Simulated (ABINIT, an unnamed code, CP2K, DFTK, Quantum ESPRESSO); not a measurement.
**One calculation of TiSe, 5 ways**

```
Ti Se
1.0
     3.40340    0.00000    0.00000
     0.00000    3.40340    0.00000
     0.00000    0.00000    3.40340
Ti Se
1 1
Direct
  0.00967 0.00206 0.99725
  0.48782 0.50170 0.50027
```

The cell comes from a database or a generator and needn't be the stable form of this composition.

Atoms were shifted at random by some hundredths of an Å from the given cell, which wasn't relaxed again for these runs.

Alike in all runs: task single point; functional PBE; k mesh 8 × 8 × 8; occupations fermi-dirac, width 0.05 eV; no spin polarisation; no spin-orbit coupling. A missing gap at this level doesn't show that the real crystal is a metal. Pressure is positive in compression and, in plane waves, holds the error of the finite cutoff, which the unnamed code's Pulay term estimates and takes out.

```tsv
program and potentials	plane-wave cutoff (eV)	notes	band gap (eV)	pressure (GPa)	energy over the undisturbed cell (meV/atom)
DFTK, PseudoDojo SR PBE 0.4.1 standard (PBE)	1170	14 valence electrons an atom on average	no gap	-14.16	-
unnamed code, unnamed-code PAW (earlier soft set)	420	14 valence electrons an atom on average	no gap	-14.10	-0.56
ABINIT, JTH PAW PBE v2.0	408	9 valence electrons an atom on average	no gap	-13.99	-0.50
CP2K, POTENTIAL_UZH Ti GTH-PBE-q12, Se GTH-PBE-q6; TZVP-MOLOPT-PBE-GTH basis	-	atomic basis; 9 valence electrons an atom on average	no gap	-13.62	-
Quantum ESPRESSO, SSSP 1.3 efficiency PBE	748	9 valence electrons an atom on average	?	?	?
```

Q: Estimate from the other rows what the run with Quantum ESPRESSO, SSSP 1.3 efficiency PBE gave.

A: No band gap; pressure -14.18 GPa; energy over the undisturbed cell -0.56 meV/atom. The other rows, which needn't bracket it: pressure -14.16 to -13.62; energy over the undisturbed cell -0.56 to -0.50.

Wall-clock with 2 atoms in the input: PBE single point in the unnamed code, 11 s on one thread. Time covers all that its run computed. The hosts were shared, and the unnamed code was a development build. The version of Quantum ESPRESSO was 7.5.
